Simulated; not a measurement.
# Calculated quadrupolar parameters for Ga₂S₃ under strain

The cell is a structure deposited in the COD, relaxed with PBE at fixed cell and then changed (z stretched by 2 %, ions relaxed).

```xyz
10
Lattice="5.5535 -3.1975 0.0000 5.5535 3.1975 0.0000 -3.6339 0.0000 6.1276" Properties=species:S:1:pos:R:3 pbc="T T T"
Ga    5.5609   -0.6187    0.7699
Ga    3.7439    0.6187    3.8337
Ga    1.8091   -0.4308    0.7112
Ga   -0.0078    0.4308    3.7749
S     1.9037   -2.6595    6.0387
S     3.7207    2.6595    2.9750
S     1.9374   -0.6238    3.0560
S     0.1205    0.6238    6.1197
S     7.4748    0.5253    0.0422
S     5.6579   -0.5253    3.1059
```

Atoms are numbered from 1 in the order listed; like atoms form one site, named after its first atom.

Level of theory: DFT, PBE, plane waves and PAW, scalar-relativistic, 420 eV cutoff, Γ-centred 8×8×7 k-points, Fermi–Dirac smearing 0.02 eV.

V_zz is the principal component of the electric field gradient with the largest magnitude, η = (V_xx − V_yy)/V_zz and C_Q = eQV_zz/h. Directions are in the Cartesian axes of the cell vectors above, for the atom listed; none is given where the gradient is under 0.02 or η is above 0.95.

(1) What field gradients does the calculation give at each kind of site?

## Answers

(1) 

```tsv
site	first atom	first shell	V_zz (10²¹ V/m²)	η	direction of V_zz (x, y, z)
Ga1	1	4 S at 2.21–2.35 Å	-5.42	0.31	-0.05 0.93 0.36
Ga3	3	4 S at 2.22–2.36 Å	-5.77	0.22	0.84 -0.46 0.29
S5	5	2 Ga at 2.21–2.22 Å, angle 105°	-15.36	0.48	-0.53 -0.33 0.78
S7	7	3 Ga at 2.33–2.36 Å	-9.89	0.12	-0.02 0.95 -0.30
S9	9	3 Ga at 2.34–2.35 Å	-10.17	0.11	0.84 -0.45 0.30
```

At Ga1 and Ga3 V_zz points along its shortest bond, to S (within 5°) in each case. At S7 and S9 V_zz stands upright on the plane through its three neighbours (within 2°) in each case. At S5 V_zz stands upright on the plane of its two bonds (within 2°).

Run time: the run behind this (10 atoms in its input) needed 2.7 min on 4 threads of Intel Xeon Platinum 8488C (Sapphire Rapids), with a peak memory of 1.6 GiB. Command: `dft run input.yaml --threads 4 --pin off --max-ram 8192MiB --backend cpu --events-out ev --progress --plain --runs-dir out`. The host was shared with other jobs. The program was a development build.
